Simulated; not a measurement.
**Structure relaxation of Rb₃Y**

All numbers below come from an electronic-structure code, DFT PBE, scalar-relativistic, plane waves, PAW. Cutoff 420 eV, Γ-centred k mesh, Gaussian smearing, no spin polarisation in the final step.

Rb₃Y was placed on the BiF3 (D0_3) structure type (Fm-3m, No. 225), with Y in place of Bi, Rb in place of F, at a guessed volume.

```yaml
crystal:
  lattice:
    - [0.00000, 4.40697, 4.40697]
    - [4.40697, 0.00000, 4.40697]
    - [4.40697, 4.40697, 0.00000]
  atoms:
    - { symbol: Rb, position: [0.50000, 0.50000, 0.50000] }
    - { symbol: Rb, position: [0.25000, 0.25000, 0.25000] }
    - { symbol: Rb, position: [0.75000, 0.75000, 0.75000] }
    - { symbol: Y, position: [0.00000, 0.00000, 0.00000] }
```

Cell and atoms relax at zero pressure; the relaxation can't lower the symmetry of the start. After a coarse first stage the cell is made exact in the group found at 0.06 Å.

The zero of energy is the elements' standard structures at the same level; no fitted shifts are applied.

(1) Describe the relaxed structure.

(2) What are its volume, energy, density and gap?

Results:

(1) It keeps Fm-3m (No. 225). The result has the BiF3 (D0_3) structure. Conventional cell: a = 10.206 Å. Around Rb on Wyckoff site b (1 atom of the primitive cell) lie 8 Rb at 4.42 Å and 6 Y at 5.10 Å; around Rb on Wyckoff site c (2 atoms of the primitive cell) lie 4 Rb at 4.42 Å, 4 Y at 4.42 Å and 6 Rb at 5.10 Å; Y has 8 Rb at 4.42 Å and 6 Rb at 5.10 Å.

```xyz
4
Lattice="0.0000 5.1031 5.1031 5.1031 0.0000 5.1031 5.1031 5.1031 0.0000" Properties=species:S:1:pos:R:3 pbc="T T T"
Rb    5.1031    5.1031    5.1031
Rb    2.5515    2.5515    2.5515
Rb    7.6546    7.6546    7.6546
Y     0.0000    0.0000    0.0000
```

(2) The volume per atom is 66.45 Å³. The density is 2.16 g/cm³. The energy over the elements is 0.62 eV/atom and the gap on the 8×8×8 mesh is 0 eV (a metal).

The final run used a 8×8×8 mesh on its 4-atom cell and 0.10 eV smearing. For metals, differences of a few meV/atom aren't resolved. Symmetry constrained the relaxation, so the result can be a saddle point.

Cost: 3 runs of about 1.2 core-minutes in all, on Intel Xeon Platinum 8259CL (Skylake/Cascade Lake) (shared hosts).